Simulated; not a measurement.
Level of theory: DFT PBE, scalar-relativistic, plane waves, PAW, and for the lanthanide a 4f-in-core norm-conserving potential. Settings: cutoff 690 eV, Γ-centred meshes spaced at most about 0.3 Å⁻¹, and about 0.25 Å⁻¹ or finer for metals (2π included), Gaussian smearing. No spin polarisation.

Temperature and zero-point effects are left out.

Problem. Which of these relaxed structures of TbSi₃W₂ is the lowest in energy?
A.

```
CELL_PARAMETERS angstrom
4.25258 0.00000 0.00000
-2.12629 3.68285 0.00000
0.00000 0.00000 6.73775
ATOMIC_POSITIONS crystal
Tb 0.00000 0.00000 0.50000
Si 0.33333 0.66667 0.25394
Si 0.66667 0.33333 0.74606
Si 0.00000 0.00000 0.00000
W 0.33333 0.66667 0.87826
W 0.66667 0.33333 0.12174
```

B.

```
CELL_PARAMETERS angstrom
6.89523 0.00000 0.00000
0.00000 4.29790 0.00000
-0.20345 0.00000 7.12057
ATOMIC_POSITIONS crystal
Tb 0.50387 0.25000 0.24501
Tb 0.49612 0.75000 0.75499
Si 0.74190 0.75000 0.42438
Si 0.75762 0.25000 0.91533
Si 0.25810 0.25000 0.57562
Si 0.24238 0.75000 0.08468
Si 0.92755 0.75000 0.75174
Si 0.07245 0.25000 0.24826
W 0.12854 0.75000 0.43475
W 0.11730 0.25000 0.90093
W 0.87146 0.25000 0.56525
W 0.88270 0.75000 0.09907
```

C.

```
CELL_PARAMETERS angstrom
2.65053 -4.57937 0.00000
2.65053 4.57937 0.00000
0.00000 0.00000 4.21441
ATOMIC_POSITIONS crystal
Tb 0.00000 0.00000 0.00000
Si 0.66980 0.33020 0.00000
Si 0.33020 0.66980 0.00000
Si 0.50000 0.50000 0.50000
W 0.50000 0.00000 0.50000
W 0.00000 0.50000 0.50000
```

D.

```
CELL_PARAMETERS angstrom
5.32628 0.00000 0.00000
-2.66314 4.61269 0.00000
0.00000 0.00000 4.12195
ATOMIC_POSITIONS crystal
Tb 0.00000 0.00000 0.00000
Si 0.50000 0.50000 0.50000
Si 0.00000 0.50000 0.50000
Si 0.50000 0.00000 0.50000
W 0.33333 0.66667 0.00000
W 0.66667 0.33333 0.00000
```

Solution. B. The next of these, A, lies 14 meV/atom higher. Forms: B P2_1/m; A P-3m1; C Cmmm; D P6/mmm. Counting Si atoms around Tb and W (those within 1.25 times the shortest such distance or 1.15 times the sum of covalent radii, 1.27 where that leaves under three; a plus sign parts nearer from farther groups): B has Tb 7, W 7; A has Tb 6+2, W 7; C has Tb 6+4, W 6; D has Tb 12, W 6. Origin: A, C and D, invented; B, invented, then shaken at random and relaxed again.

For metals, differences of a few meV/atom aren't resolved. These runs have no spin–orbit coupling, which can matter for W. Cells relaxed within their symmetry can be saddle points. Some structure types and database cells were kept out of the candidates from the start, so a known form may be missing.

The lanthanide is trivalent by construction, without f bands, f moments or other valences.
